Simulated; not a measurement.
The guess for BeF2 was made by a generator: 4-connected net, bridging atoms on its edges (P4_2/mmc, No. 131). The dimensions are guesses.

```cif
data_structure
_symmetry_space_group_name_H-M 'P4_2/mmc'
_symmetry_Int_Tables_number 131
_cell_length_a 6.5393
_cell_length_b 6.5393
_cell_length_c 8.0767
_cell_angle_alpha 90.000
_cell_angle_beta 90.000
_cell_angle_gamma 90.000
_cell_volume 345.38
loop_
_atom_site_label
_atom_site_type_symbol
_atom_site_symmetry_multiplicity
_atom_site_Wyckoff_symbol
_atom_site_fract_x
_atom_site_fract_y
_atom_site_fract_z
_atom_site_occupancy
Be1 Be 8 p 0.78194 0.50000 0.18091 1
F1 F 4 m 0.78194 0.50000 0.00000 1
F2 F 4 i 0.00000 0.50000 0.18091 1
F3 F 8 n 0.64097 0.64097 0.25000 1
```

Method: DFT PBE, scalar-relativistic, plane waves, PAW. Cutoff 420 eV, Gaussian smearing, Γ-centred meshes. Cell and atoms relax first on a coarse mesh and then on a converged one. In between, the cell is made exact in the group found at 0.06 Å. The steps can't lower the symmetry of their start. No spin polarisation.

A guess keeps its type if space group and coordination stay and the shape of the cell changes little (axis ratios within about 15 %, angles within 6°); the volume may change.

**Question.** Does this structure survive the relaxation?

**Answer.** It keeps its type. The symmetry stays P4_2/mmc (No. 131). The volume per atom grows by 19.3 %, from 14.4 to 17.2 Å³. The shortest distance goes from 1.42 Å (Be–F) to 1.56 Å (Be–F). The ratio c/a of the conventional cell changes by a factor of 1.00. Counting neighbours within 15 % of an atom's shortest distance, the start has Be 4, F 2 and the end Be 4, F 2.

Energies over the elements count from the elements' standard structures at the same level (F₂ as a molecule), with no fitted energy shifts.

**Question.** At what energy does it end?

**Answer.** −3.249 eV/atom. Whether it is stable depends on the other phases of the system, which aren't compared here.

The last run used a 4×4×4 mesh for its 24-atom cell and Gaussian smearing of 0.02 eV. A structure relaxed within its symmetry needn't be a true minimum.

Wall-clock times with 24 atoms in the input, where recorded: PBE single point, 24 s; PBE cell relaxation (2 runs), 4.5 to 8.1 min each. They ran on one thread of Arm Neoverse V1. Launch command: `dft run input.yaml --threads 1 --pin off --max-ram 2560MiB --backend cpu --events-out ev --progress --plain --runs-dir out`. Each time covers all that its run computed. The hosts were shared, and the program was a development build.
